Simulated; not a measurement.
AgAu:

```
CELL_PARAMETERS angstrom
3.05738 0.00000 0.00000
0.00000 3.05738 0.00000
0.00000 0.00000 4.29529
ATOMIC_POSITIONS crystal
Ag 0.00000 0.00000 0.00000
Au 0.50000 0.50000 0.50000
```

The cell was built by a generator and needn't be a form met in nature.

Program: an electronic-structure code. Alike in all runs: potentials or basis built-in PAW; no spin polarisation; cell as given. Hardware: 2 threads of Intel(R) Xeon(R) Processor @ 2.70GHz, with other jobs on the host.

Problem. Order these runs on this cell by their wall time, lowest first.
A. task band structure; level r2SCAN; k mesh 9 × 9 × 6; cutoff (eV) 500; smearing fermi-dirac 0.05 eV; points for each segment of the path 14; mesh quality not flagged
B. task single point; level PBE; k mesh 9 × 9 × 6; cutoff (eV) 420; smearing gaussian 0.012 eV; mesh quality not flagged
C. task single point; level r2SCAN0; k mesh 5 × 5 × 3; cutoff (eV) 500; smearing fermi-dirac 0.05 eV; mesh quality coarse

Solution. B (1.8 s), A (8.2 s), C (27 s).

Caveats: some runs use coarse meshes.

Not every run made on this cell is shown here.
